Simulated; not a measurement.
The calculation used DFT PBE, scalar-relativistic, plane waves, PAW. Settings: cutoff 420 eV, Γ-centred meshes spaced at most about 0.3 Å⁻¹ (2π included), Gaussian smearing. No spin polarisation.

Temperature and zero-point effects are left out.

Two relaxed structures of Al3BiO3:

A.

```yaml
crystal:
  lattice:
    - [5.14776, 0.00000, 0.00000]
    - [-2.57388, 4.45809, 0.00000]
    - [0.00000, 0.00000, 6.92907]
  atoms:
    - { symbol: Al, position: [0.68280, 0.00000, 0.72213] }
    - { symbol: Al, position: [0.00000, 0.68280, 0.72213] }
    - { symbol: Al, position: [0.31720, 0.31720, 0.72213] }
    - { symbol: Bi, position: [0.00000, 0.00000, 0.05144] }
    - { symbol: O, position: [0.35296, 0.00000, 0.62865] }
    - { symbol: O, position: [0.00000, 0.35296, 0.62865] }
    - { symbol: O, position: [0.64704, 0.64704, 0.62865] }
```

B.

```yaml
crystal:
  lattice:
    - [3.72486, 2.15055, 2.20042]
    - [-3.72486, 2.15055, 2.20042]
    - [0.00000, -4.30110, 2.20042]
  atoms:
    - { symbol: Al, position: [0.46272, 0.02330, 0.46272] }
    - { symbol: Al, position: [0.02330, 0.46272, 0.46272] }
    - { symbol: Al, position: [0.46272, 0.46272, 0.02330] }
    - { symbol: Bi, position: [0.86914, 0.86914, 0.86914] }
    - { symbol: O, position: [0.26814, 0.26814, 0.64604] }
    - { symbol: O, position: [0.26814, 0.64604, 0.26814] }
    - { symbol: O, position: [0.64604, 0.26814, 0.26814] }
```

Problem. Which form is favoured at zero pressure, and by what margin per atom?

Solution. B is lower, by 41 meV/atom. A has space group P31m (No. 157), 22.7 Å³/atom and a gap of 0.75 eV on its mesh; B has space group R3m (No. 160), 15.1 Å³/atom and a gap of 0.69 eV. Counting O atoms around Al and Bi (those within 1.25 times the shortest such distance or 1.15 times the sum of covalent radii; a plus sign parts nearer from farther groups; the shortest distance is added where it is long for a bond), A has Al 3, Bi 3 from 3.4 Å and B has Al 3, Bi 3+3 from 3.0 Å. In A, Al is surrounded by 3 O at 1.82–1.85 Å and 1 Bi at 2.81 Å; around Bi lie 3 Al at 2.81 Å; O is surrounded by 3 Al at 1.82–1.85 Å. In B, Al has 3 O at 1.85–1.86 Å and 1 Bi at 2.81 Å; Bi has 3 Al at 2.81 Å and 3 O at 2.96 Å; O has 3 Al at 1.85–1.86 Å, 2 O at 2.82 Å and 1 Bi at 2.96 Å. Both come from invented guesses. The lowest form computed isn't among them: it has space group P6_3/m (No. 176), 18.7 Å³/atom and lies 32 meV/atom below the best shown.

No dispersion correction is applied, so the spacing and binding between layers, chains or molecules are poorly described (P31m), and this can change margins and order among such cells. These runs have no spin–orbit coupling, which can matter for Bi. Kohn–Sham gaps at this level usually fall short of measured ones. The missing spin–orbit coupling can work the other way here. Cells relaxed within their symmetry can be saddle points. Some types were kept out of the candidates beforehand, so the set may lack a known form.
